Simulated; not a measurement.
Space group P-3m1 (No. 164). a = 4.068 Å, b = 4.068 Å, c = 18.424 Å, α = 90.00°, β = 90.00°, γ = 120.00°
```tsv
atom	site	symmetry	x	y	z
Ge	2d	3m.	0.6667	0.3333	0.9774
Ge	2d	3m.	0.6667	0.3333	0.8413
Ge	2c	3m.	0.0000	0.0000	0.2037
Ge	2c	3m.	0.0000	0.0000	0.3399
Ge	2d	3m.	0.6667	0.3333	0.5480
Pt	2d	3m.	0.6667	0.3333	0.3999
```

Equation of state of this Ge₅Pt structure (not necessarily the ground state), with shape and atoms relaxed at each volume where symmetry leaves them free. It has no gap at any of these volumes. All numbers below come from DFT PBE, scalar-relativistic, plane waves, PAW.

Cutoff 420 eV; k points 12×12×2 on the computed 12-atom cell (Γ-centred); Gaussian smearing, width 0.10 eV; no spin polarisation.

```csv
V (Å³/atom),E − E(largest V) (meV/atom),P (GPa)
20.024,31.76,8.36
20.684,4.48,4.99
21.344,-10.08,2.26
22.004,-14.64,0.00
22.664,-10.55,-1.90
23.324,0.00,-3.19
```

Problem. Fit a third-order Birch–Murnaghan equation, E = E0 + (9V0B0/16)·[(x − 1)³B0' + (x − 1)²(6 − 4x)] with x = (V0/V)^(2/3), to E(V).

Solution. V0 = 22.00 Å³/atom, B0 = 67 GPa, B0' = 6.0.

Spin-orbit coupling is left out, which matters for the bands of heavy elements.

The cell was found from a proposed guess, not taken from experiment.

Of two of the runs behind this (PBE cell relaxation; inputs of 12 atoms), the shorter took 51 s of wall time and the longer 10 min, on one thread of Arm Neoverse V2. Launch command: `dft run input.yaml --threads 1 --pin off --max-ram 2560MiB --backend cpu --events-out ev --progress --plain --runs-dir out`. The hosts were shared, and the program was a development build.
